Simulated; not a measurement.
A free-standing 1T monolayer of PbI₂ was relaxed with 5 functionals in a PAW code, cell and atoms free, the symmetry of the start kept (meshes: PBE 6×6×1, r2SCAN 6×6×1, PBEsol 6×6×1, LDA 6×6×1, HSE06 6×6×1). The structure was generated, not taken from experiment, and needn't be the ground state; spin polarisation is off.

The LDA result:
```cif
data_structure
_symmetry_space_group_name_H-M 'P 1'
_symmetry_Int_Tables_number 1
_cell_length_a 4.4572
_cell_length_b 4.4572
_cell_length_c 30.7649
_cell_angle_alpha 90.000
_cell_angle_beta 90.000
_cell_angle_gamma 120.000
_cell_volume 529.32
loop_
_atom_site_label
_atom_site_type_symbol
_atom_site_fract_x
_atom_site_fract_y
_atom_site_fract_z
_atom_site_occupancy
Pb1 Pb 0.00000 0.00000 0.29254 1
I1 I 0.33333 0.66667 0.35311 1
I2 I 0.66667 0.33333 0.23197 1
```
Periodic in the plane only; c spans the vacuum.

The sheet's in-plane cell has a = 4.457 Å, b = 4.457 Å (γ = 120.0°), and its outermost atoms lie 3.73 Å apart along the normal. Pb has 6 I at 3.18 Å; I has 3 Pb at 3.18 Å.

(1) Order the functionals by the relaxed area, smallest first.
A. PBE
B. PBEsol
C. r2SCAN
D. LDA
E. HSE06

(2) How does the cell change with PBEsol?

(3) What lattice does PBE give?

(4) Held at the r2SCAN cell, what mean stress do LDA and PBE find, and does its sign point to their own minimum?

Answers

(1) D (5.74 Å²/atom), B (5.94 Å²/atom), C (6.18 Å²/atom), E (6.24 Å²/atom), A (6.28 Å²/atom).

(2) a = 4.535 Å; the area differs by +3.5 % from LDA's. Pb is surrounded by 6 I at 3.21 Å; I is surrounded by 3 Pb at 3.21 Å.

(3) a = 4.664 Å; the area differs by +9.5 % from LDA's. Pb has 6 I at 3.28 Å; I has 3 Pb at 3.28 Å.

(4) Yes. LDA -1.43 N/m, and its relaxed area is -7.2 % from r2SCAN's; PBE +0.36 N/m, and its relaxed area is +1.6 % from r2SCAN's. Compression counts positive, so a positive stress asks for a larger cell.

Timing: 7 timed runs behind this (inputs of 3 atoms) took 4.6 s to 3.4 min of wall time each (median 14 s), on 2 threads of AMD EPYC 7R13 (Zen 3), plus one NVIDIA H100 GPU for 5 of the runs. Of these: LDA single point, 4.6 s on 2 threads; PBE relaxation, 13 s on one NVIDIA H100 GPU, with 2 threads; LDA relaxation, 16 s on one NVIDIA H100 GPU, with 2 threads; HSE06 relaxation, 3.4 min on one NVIDIA H100 GPU, with 2 threads. This isn't a like-for-like benchmark. The hosts were shared, and the program was a development build.
